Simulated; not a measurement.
Energy ranking of BaHf₂O₅ structures

Level of theory: DFT PBE, scalar-relativistic, plane waves, PAW. Settings: cutoff 420 eV, Γ-centred meshes spaced at most about 0.3 Å⁻¹ (2π included), Gaussian smearing. No spin polarisation.

The zero of energy is the elements' standard structures at the same level (O₂ as a molecule); no fitted shifts are applied.

Temperature and zero-point effects are left out. Larger cells and other orderings weren't all tried, so the list isn't exhaustive. These runs have no spin–orbit coupling, which can matter for Hf. Kohn–Sham gaps at this level usually fall short of measured ones.

Invented guesses were relaxed alike, and ends that match in structure were merged. ΔE counts from the first row. Coordination counts O atoms around Ba and Hf (those within 1.25 times the shortest such distance or 1.15 times the sum of covalent radii; a slash parts the counts of unlike sites). The ends were matched against large subsets of the Crystallography Open Database and the Materials Project, so a missing match doesn't prove that a structure is unreported.

```csv
#,reached from,type and space group,atoms,Å³/atom,coordination,ΔE (meV/atom),gap on mesh (eV),in databases
1,"a cell proposed by chemical analogy, changed on relaxing",Cmmm (No. 65),8,14.4,"Ba 12, Hf 6",0,3.28,no match
2,a cell proposed by chemical analogy,Cmcm (No. 63),16,17.0,"Ba 6, Hf 5",97,3.87,no match
3,"NaLi5N2 type (Pm), changed on relaxing",Pmm2 (No. 25),8,16.8,"Ba 7, Hf 5/6",155,2.47,no match
```

The lowest: Space group Cmmm (No. 65), orthorhombic, a = 4.198 Å, b = 13.352 Å, c = 4.113 Å. Around Ba lie 8 O at 2.81–2.94 Å, 4 O at 3.15 Å and 8 Hf at 3.61 Å; around Hf lie 6 O at 2.07–2.19 Å, 2 Hf at 3.25 Å and 4 Ba at 3.61 Å; O on a site of symmetry m2m has 2 Hf at 2.07 Å, 2 O at 2.77 Å and 2 Ba at 2.81 Å; O on a site of symmetry mmm is surrounded by 2 Hf at 2.10 Å, 4 O at 2.77 Å and 4 Ba at 2.94 Å; O on a second site of symmetry m2m is surrounded by 3 Hf at 2.12–2.19 Å, 6 O at 2.83–2.98 Å and 2 Ba at 3.15 Å. Its energy over the elements is −3.293 eV/atom. Whether it is stable depends on the other phases of the system, which aren't compared here. An observed structure of this formula, if there is one, may be missing.

```yaml
crystal:
  lattice:
    - [2.09925, -6.67608, 0.00000]
    - [2.09925, 6.67608, 0.00000]
    - [0.00000, 0.00000, 4.11257]
  atoms:
    - { symbol: Ba, position: [0.50000, 0.50000, 0.00000] }
    - { symbol: Hf, position: [0.84271, 0.15729, 0.50000] }
    - { symbol: Hf, position: [0.15729, 0.84271, 0.50000] }
    - { symbol: O, position: [0.86055, 0.13945, 0.00000] }
    - { symbol: O, position: [0.13945, 0.86055, 0.00000] }
    - { symbol: O, position: [0.00000, 0.00000, 0.50000] }
    - { symbol: O, position: [0.32127, 0.67873, 0.50000] }
    - { symbol: O, position: [0.67873, 0.32127, 0.50000] }
```

The second: Space group Cmcm (No. 63), orthorhombic, a = 3.799 Å, b = 12.321 Å, c = 11.644 Å. Ba has 6 O at 2.54–2.75 Å, 4 Hf at 3.68 Å, 2 Ba at 3.80 Å, 2 Hf at 3.94 Å, 4 O at 4.09 Å and 2 Hf at 4.28 Å; around Hf lie 5 O at 1.96–2.14 Å, 1 O at 3.16 Å, 1 Hf at 3.16 Å, 2 Ba at 3.68 Å, 2 Hf at 3.80 Å, 1 Ba at 3.94 Å, 1 Hf at 4.09 Å, 9 O at 4.21–4.36 Å, 1 Ba at 4.28 Å and 2 Hf at 4.35 Å; around O on a site of symmetry m lie 1 Hf at 1.96 Å, 1 Hf at 2.12 Å and 1 Ba at 2.54 Å; O on a second site of symmetry m is surrounded by 2 Hf at 2.06 Å and 1 Ba at 2.75 Å; 1 more site not described. Counting O atoms around Ba and Hf, the first has Ba 12, Hf 6 and the second has Ba 6, Hf 5. Cells relaxed within their symmetry can be saddle points. Some types were kept out of the candidates beforehand, so the set may lack a known form.
